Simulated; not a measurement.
# rocksalt-structured LaSe

Computed with an electronic-structure code (plane waves, PAW, 420 eV cutoff): PBEsol, scalar-relativistic, no spin polarisation, 10×10×10 k-mesh, Gaussian smearing of 0.05 eV; PAW files: the program's generated set soft_2.

```xyz
2
Lattice="0.0000 3.0098 3.0098 3.0098 0.0000 3.0098 3.0098 3.0098 0.0000" Properties=species:S:1:pos:R:3 pbc="T T T"
La    3.0098    3.0098    3.0098
Se    0.0000    0.0000    0.0000
```

The start was a prototype's sites filled with these elements; the Crystallography Open Database holds the compound in this structure.

Task: Which orbitals carry the states at the Fermi level, and how many states are there?

Result: Within 0.1 eV of it: La 5d 70 %, La 4f 23 % (shares among the projected shells). The density of states at the Fermi level is about 1.3 states/eV per cell, averaged over 0.3 eV.

Density of states (tetrahedra, averaged over 0.3 eV; states/eV per cell of 2 atoms; energy in eV from the Fermi level; projections on Löwdin-orthogonalised atomic orbitals, summed over sites):

| E | total | La 4f | Se 4p | La 5d | La 6s | La 5p |
| --- | --- | --- | --- | --- | --- | --- |
| -5.80 | 0.0 | 0.0 | 0.0 | 0.0 | 0.0 | 0.0 |
| -5.50 | 0.4 | 0.0 | 0.2 | 0.1 | 0.1 | 0.0 |
| -5.20 | 1.3 | 0.0 | 0.8 | 0.3 | 0.2 | 0.0 |
| -4.90 | 2.0 | 0.0 | 1.3 | 0.4 | 0.2 | 0.0 |
| -4.60 | 1.6 | 0.0 | 1.0 | 0.3 | 0.1 | 0.0 |
| -4.30 | 3.5 | 0.0 | 2.4 | 0.9 | 0.1 | 0.1 |
| -4.00 | 3.7 | 0.1 | 2.6 | 0.8 | 0.0 | 0.1 |
| -3.70 | 4.5 | 0.1 | 3.3 | 0.8 | 0.0 | 0.2 |
| -3.40 | 2.3 | 0.1 | 1.7 | 0.3 | 0.0 | 0.1 |
| -3.10 | 0.8 | 0.1 | 0.7 | 0.1 | 0.0 | 0.0 |
| -2.80 | 0.0 | 0.0 | 0.0 | 0.0 | 0.0 | 0.0 |
| -2.50 | 0.0 | 0.0 | 0.0 | 0.0 | 0.0 | 0.0 |
| -2.20 | 0.0 | 0.0 | 0.0 | 0.0 | 0.0 | 0.0 |
| -1.90 | 0.0 | 0.0 | 0.0 | 0.0 | 0.0 | 0.0 |
| -1.60 | 0.2 | 0.0 | 0.0 | 0.1 | 0.0 | 0.0 |
| -1.30 | 0.3 | 0.0 | 0.0 | 0.3 | 0.0 | 0.0 |
| -1.00 | 0.5 | 0.0 | 0.0 | 0.4 | 0.0 | 0.0 |
| -0.70 | 0.6 | 0.1 | 0.0 | 0.5 | 0.0 | 0.0 |
| -0.40 | 0.8 | 0.1 | 0.1 | 0.6 | 0.0 | 0.0 |
| -0.10 | 1.2 | 0.2 | 0.1 | 0.8 | 0.0 | 0.0 |
| 0.20 | 1.3 | 0.4 | 0.1 | 0.8 | 0.0 | 0.0 |
| 0.50 | 1.5 | 0.5 | 0.1 | 0.8 | 0.0 | 0.0 |
| 0.80 | 1.8 | 0.8 | 0.0 | 0.8 | 0.0 | 0.0 |
| 1.10 | 3.3 | 2.0 | 0.0 | 1.0 | 0.0 | 0.0 |
| 1.40 | 11.3 | 9.5 | 0.0 | 1.3 | 0.1 | 0.0 |
| 1.70 | 21.0 | 20.2 | 0.1 | 0.5 | 0.1 | 0.0 |
| 2.00 | 6.3 | 5.5 | 0.1 | 0.6 | 0.1 | 0.0 |
| 2.30 | 5.1 | 3.1 | 0.2 | 1.5 | 0.1 | 0.0 |

With 27 valence electrons in the calculation's cell and no magnetic order, the bands, two electrons each, can't all be full or empty: band theory demands a metal. (Only strong correlation, outside this picture, could make a Mott insulator of it.) A formal count (La³⁺, Se²⁻) leaves 1 electron a formula unit beyond the anions' closed shells. It goes into the bands above the anion p states, which fits the metal found.

Scalar-relativistic only: spin–orbit splittings of the heavy atoms' levels are missing. Spin polarisation wasn't tried.

The PBEsol single point behind this (2 atoms in its input) needed 5.3 s (wall time) on 4 threads of Arm Neoverse N1, with a peak memory of 0.43 GiB. The command was `dft run input.yaml --threads 4 --pin off --max-ram 4096MiB --backend cpu --events-out ev --progress --plain --runs-dir out`. The host was shared, and the program was a development build.
